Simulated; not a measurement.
# Pt: the change of pressure and energy above lowest point with volume per atom

Results calculated with a development build, not measured. Equation of state of a cubic crystal from periodic Kohn-Sham density functional theory without spin; pressure of the converged LAPW basis.

Cell of the first row (space group Fm-3m, No. 225):
```
cell vectors (Å)
   0.0000     1.9311     1.9311
   1.9311     0.0000     1.9311
   1.9311     1.9311     0.0000
atoms (fractions of the cell vectors)
Pt  0.00000  0.00000  0.00000
```

Settings of every row: formula Pt; structure type fcc; functional r2SCAN; spin treatment none; k mesh 15x15x15; occupation method fermi-dirac; occupation width 0.1 eV; datasets all-electron LAPW; dirac inner shells no; nucleus point.

Limits: no spin-orbit coupling, which can matter with elements this heavy.

| row | volume per atom (Å³) | pressure (GPa) | energy above lowest point (meV/atom) |
| --- | --- | --- | --- |
| 1 | 14.403 | 19.552 | 52.04 |
| 2 | 14.873 | 8.549 | 11.38 |
| 3 | 15.342 | -0.496 | 0 |
| 4 | 15.812 | ? | ? |
| 5 | 16.282 | -13.97 | 45.06 |

Question: what pressure and energy above lowest point should row 4 give?

Worked fit of pressure. Take u = (V_r/V)^(2/3) − 1 with V_r = 15.107 Å³ an atom, which is twice the finite (Eulerian) strain; such expansions in the strain, on which the Birch-Murnaghan equation of state is built, carry the rest volume and the bulk modulus. The shown rows have u = 0.03233, 0.01046, -0.01024, -0.04871. Least squares give pressure = 3.8197 + 438.056 × u + 1496.37 × u² GPa; a straight line predicts inner rows, each left out in turn, worse (root mean square 1.5 against 0.033 GPa). The rows lie off it by 0.006, -0.016, 0.013, -0.002 (root mean square 0.011 GPa). The pressure vanishes at u = -0.0090, or V = 15.31 Å³ an atom, and there the bulk modulus at fixed shape and fractions is B = −V dP/dV = (2/3)(1 + u) dP/du = 272 GPa. The withheld row has u = -0.02995, so the fit gives 3.8197 + 438.056 × (-0.02995) + 1496.37 × (-0.02995)² = -7.958 GPa.

The calculation gave -7.914 GPa. The fit lies 0.044 GPa (0.13 % of the column's range) below it; its largest miss of a shown row is 0.016 GPa.

Worked fit of energy above lowest point. Take u = (V_r/V)^(2/3) − 1 with V_r = 15.107 Å³ an atom, which is twice the finite (Eulerian) strain; such expansions in the strain, on which the Birch-Murnaghan equation of state is built, carry the rest volume and the bulk modulus. The shown rows have u = 0.03233, 0.01046, -0.01024, -0.04871. Least squares give energy above lowest point = 2.481 + 570.21 × u + 29671 × u² meV/atom; a straight line predicts inner rows, each left out in turn, worse (root mean square 31 against 0.63 meV/atom). The rows lie off it by 0.11, -0.31, 0.25, -0.05 (root mean square 0.21 meV/atom). The withheld row has u = -0.02995, so the fit gives 2.481 + 570.21 × (-0.02995) + 29671 × (-0.02995)² = 12.02 meV/atom.

The calculation gave 12.7 meV/atom. The fit lies 0.68 meV/atom (5.4 % of the value, 1.3 % of the column's range) below it; its largest miss of a shown row is 0.31 meV/atom.
